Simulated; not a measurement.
# Sb: LDA, GGA and meta-GGA on one cell

Aim: hold the geometry of Sb and change the functional (LDA, PBEsol, r²SCAN), with LAPW and PAW, to see how pressure and electronic structure move.

Computed with an electronic-structure code (DFT, scalar-relativistic, functionals as named in each step, unless a step's input says otherwise).

1 further run of the same task is left out (set aside as unsound or not needed).

### Step 1. Starting point

Symmetry: Im-3m, No. 229, cubic system. The conventional cell has a = 3.792 Å, b = 3.792 Å, c = 3.792 Å, α = 90.00°, β = 90.00°, γ = 90.00°. Sb (site symmetry m-3m) is surrounded by 8 Sb at 3.28 Å.

Structure file:

```xyz
1
Lattice="-1.8959 1.8959 1.8959 1.8959 -1.8959 1.8959 1.8959 1.8959 -1.8959" Properties=species:S:1:pos:R:3 pbc="T T T"
Sb    0.0000    0.0000    0.0000
```

### Step 2. LDA, LAPW

input.yaml reads:

```yaml
crystal:
  lattice:
    - [-1.8959232765, 1.8959232765, 1.8959232765]
    - [1.8959232765, -1.8959232765, 1.8959232765]
    - [1.8959232765, 1.8959232765, -1.8959232765]
  atoms:
    - { symbol: Sb, position: [0.0, 0.0, 0.0] }
kpoints:
  mp_grid: { grid: [17, 17, 17] }
  band_path:
    path:
      - [0.0, 0.0, 0.0]
      - [0.5, -0.5, 0.5]
      - [0.0, 0.0, 0.5]
      - [0.0, 0.0, 0.0]
      - [0.25, 0.25, 0.25]
      - [0.5, -0.5, 0.5]
      - [0.25, 0.25, 0.25]
      - [0.0, 0.0, 0.5]
    npoints: 5
scf:
  occupations: { method: fermi_dirac, width: 0.05 }
hamiltonian:
  xc: lda
  pseudopotentials: { kind: all_electron, lapw: { basis_error: 0.0005 } }
output:
  forces: true
  stress: true
  eigenvalues: true
```

Started as:

```bash
$ dft run input.yaml --threads 1 --pin off --max-ram 2048MiB --backend cpu --events-out ev --progress --plain --runs-dir out
```

### Step 3. LDA, PAW

Edit input.yaml of step 2 so:

```diff
@@ -24,3 +24,3 @@
   xc: lda
-  pseudopotentials: { kind: all_electron, lapw: { basis_error: 0.0005 } }
+  pseudopotentials: { kind: paw }
 output:
@@ -29 +29,6 @@
   eigenvalues: true
+  efg: { contact_densities: true }
+  write_density: true
+  write_potential: true
+  elf: true
+  volumetric_format: npy
```

### Step 4. PBEsol, LAPW

Edit input.yaml of step 3 so:

```diff
@@ -23,4 +23,4 @@
 hamiltonian:
-  xc: lda
-  pseudopotentials: { kind: paw }
+  xc: pbesol
+  pseudopotentials: { kind: all_electron, lapw: { basis_error: 0.0005 } }
 output:
@@ -29,6 +29 @@
   eigenvalues: true
-  efg: { contact_densities: true }
-  write_density: true
-  write_potential: true
-  elf: true
-  volumetric_format: npy
```

### Step 5. PBEsol, PAW

Edit input.yaml of step 4 so:

```diff
@@ -24,3 +24,3 @@
   xc: pbesol
-  pseudopotentials: { kind: all_electron, lapw: { basis_error: 0.0005 } }
+  pseudopotentials: { kind: paw }
 output:
@@ -29 +29,6 @@
   eigenvalues: true
+  efg: { contact_densities: true }
+  write_density: true
+  write_potential: true
+  elf: true
+  volumetric_format: npy
```

### Step 6. r²SCAN, LAPW

Edit input.yaml of step 5 so:

```diff
@@ -23,4 +23,4 @@
 hamiltonian:
-  xc: pbesol
-  pseudopotentials: { kind: paw }
+  xc: r2scan
+  pseudopotentials: { kind: all_electron, lapw: { basis_error: 0.0005 } }
 output:
@@ -29,6 +29 @@
   eigenvalues: true
-  efg: { contact_densities: true }
-  write_density: true
-  write_potential: true
-  elf: true
-  volumetric_format: npy
```

### Step 7. r²SCAN, PAW

Edit input.yaml of step 6 so:

```diff
@@ -24,3 +24,3 @@
   xc: r2scan
-  pseudopotentials: { kind: all_electron, lapw: { basis_error: 0.0005 } }
+  pseudopotentials: { kind: paw }
 output:
@@ -29 +29,2 @@
   eigenvalues: true
+  efg: { contact_densities: true }
```

(Steps that only read results are left out.)

**Question.** What will these runs give? Wanted: pressure, LDA; pressure, PBEsol; pressure, r²SCAN.

As calculated:

| quantity | value |
| --- | --- |
| pressure, LDA (LAPW) | -4.05 GPa |
| pressure, PBEsol (LAPW) | -2.97 GPa |
| pressure, r²SCAN (LAPW) | -0.66 GPa |

What this shows: LAPW pressures run LDA (-4.0 GPa) < PBEsol (-3.0 GPa) < r²SCAN (-0.7 GPa); a lower pressure means a smaller equilibrium volume. Over the pairs set side by side here (LDA, PBEsol, r²SCAN), PAW stays within 0.02 GPa of LAPW. Spin-orbit coupling is left out, though the cell holds Sb; in elements this heavy it can shift bands and gaps by tenths of an eV.

Time and hardware: 6 timed runs behind this needed 5.8 to 16 s of wall time each (median 11 s), on one thread (processor not recorded). The program was a development build.
